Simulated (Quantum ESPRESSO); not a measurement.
TiS:

```xyz
4
Lattice="4.0453 0.0000 0.0000 -2.0227 3.5034 0.0000 0.0000 0.0000 5.6382" Properties=species:S:1:pos:R:3 pbc="T T T"
Ti    0.0000    0.0000    0.0000
Ti    0.0000    0.0000    2.8191
S     0.0000    2.3356    1.4095
S     2.0227    1.1678    4.2286
```

The cell comes from a database or a generator and needn't be the stable form of this composition.

Base run:

```yaml
Program: Quantum ESPRESSO 7.5
Functional: LDA
Potentials_or_basis: GBRV 1.5 LDA
Cutoff: 612 eV
Density_cutoff: 4898 eV
k_mesh: 5 × 5 × 4
Occupations: gaussian, width 0.05 eV
Spin: collinear spin, antiferromagnetic start
Starting_moments: "[2.0, -2.0, 0.0, 0.0] μB"
Hubbard_terms: Ti d U = 4 eV
```

Its results: band gap on the k mesh none (metal or under the smearing width); pressure -11.9 GPa; net moment 0.00 μB per cell; site moments Ti +1.42, -1.42; S +0.00 μB.

The run is repeated on the same cell with these changes: hubbard terms from Ti d U = 4 eV to Ti d U = 3 eV. What comes out?

Band gap on the k mesh none (metal or under the smearing width); pressure -13.9 GPa; net moment 0.00 μB per cell; site moments Ti +1.34, -1.34; S -0.00 μB.

Run times: two timed runs behind this (LDA+U single point; inputs of 4 atoms) took 55 s of wall time each, on 2 MPI ranks of Arm Neoverse V2. Launch command: `OMP_NUM_THREADS=1 mpirun -n 2 pw.x -nk 2 -in pw.in > pw.out`. The hosts were shared with other jobs.
